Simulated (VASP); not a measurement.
Wanted: the native input for a VASP 6.6.1 run.

```yaml
Task: single point
Functional: PBE
Dispersion: D3(BJ)
Potentials_or_basis: VASP PAW PBE potentials, release 64 (Pt, S)
Cutoff: 520 eV
k_mesh: 15 × 15 × 1
Occupations: gaussian, width 0.1 eV
Spin: no spin polarisation
Dipole_correction: yes
Further_INCAR_settings: ALGO = Fast; EDIFF = 1e-06; NBANDS = 18
```

The structure of PtS2 lies in POSCAR:

```
PtS2
1.0
    3.4282869062      0.0000000000      0.0000000000
   -1.7141434531      2.9689835522      0.0000000000
    0.0000000000      0.0000000000     32.0000000000
Pt S
1 2
Direct
    0.0000000000      0.0000000000      0.5000000000
    0.3333333333      0.6666666667      0.5442970606
    0.3333333333      0.6666666667      0.4557029394
```

The cell was built by a generator and needn't be a form met in nature.

One way to write it, as run:

INCAR

```
SYSTEM = PtS2
PREC = Accurate ; ENCUT = 520
EDIFF = 1E-6 ; ISMEAR = 0
SIGMA = 0.1 ; LREAL = .False.
LASPH = .True. ; NELM = 60
ALGO = Fast ; ISIF = 2
LWAVE = .False. ; LCHARG = .False.
LDIPOL = .True. ; IDIPOL = 3
DIPOL = 0.5 0.5 0.500 ; GGA = PE
IVDW = 12 ; NBANDS = 18
```

KPOINTS

```
regular mesh
0
Gamma
  15 15 1
  0 0 0
```

Potentials or basis: VASP PAW PBE potentials, release 64 (Pt, S).

Launch:

```sh
$ cat potpaw_PBE.64/Pt/POTCAR potpaw_PBE.64/S/POTCAR > POTCAR
$ mpirun -np 1 vasp_std > vasp.out
```

It gave:

| Quantity | Value |
| --- | --- |
| Largest force | 0.043 eV/Å |
| Band gap on the k mesh | none (metal or under the smearing width) |
| Dispersion energy per atom | -0.284 eV |

Wall time 2.5 min on 1 thread of Intel(R) Xeon(R) 6975P-C (Granite Rapids) (shared host), peak memory 0.54 GiB.
